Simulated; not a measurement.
Structures of In$_{3}$Rh: which is lowest?

Plane-wave DFT with scalar-relativistic PAW potentials, cutoff 420 eV, Γ-centred meshes chosen by cell and gap, Gaussian smearing with energies taken to zero width. Every cell was relaxed (cell and atoms) in a run of its own, within the symmetry of its start. Functional: PBE.

Relaxed structures (starts from databases or built by putting these elements on another compound's sites):
A. Pm-3m, 4 atoms in the computed cell, a = 4.353 Å; sites (symmetry × multiplicity) In 4/mm.m × 3, Rh m-3m × 1; start: built
B. P6_3/mmc, 8 atoms in the computed cell, a = 6.140 Å, c = 5.026 Å; sites (symmetry × multiplicity) In mm2 × 6, Rh -6m2 × 2; start: built
C. I4/mmm, 4 atoms in the computed cell, a = 4.353 Å, c = 8.694 Å; sites (symmetry × multiplicity) In -4m2 × 4 + 4/mmm × 2, Rh 4/mmm × 2; start: built

Question: Rank them by energy. Could pressure change the order?

Answer:
```tsv
structure	group	E − E(lowest) (meV/atom)	V (Å³/atom)	gap on mesh (eV)
B	P6_3/mmc	0.0	20.51	0.00
C	I4/mmm	8.9	20.59	0.00
A	Pm-3m	50	20.62	0.00
```

B is lowest, 9 meV/atom under C. The lowest is also the densest of these, so pressure wouldn't bring one of the others in at first order. Other structures may lie lower than all of these, and vibrations aren't counted.

Timing: 3 timed runs behind this (PBE cell relaxation; inputs of 4 to 8 atoms) took 39 s to 5 min of wall time each, on one thread of Arm Neoverse V1. Launch command: `dft run input.yaml --threads 1 --pin off --max-ram 2560MiB --backend cpu --events-out ev --progress --plain --runs-dir out`. The hosts were shared with other jobs. The program was a development build.
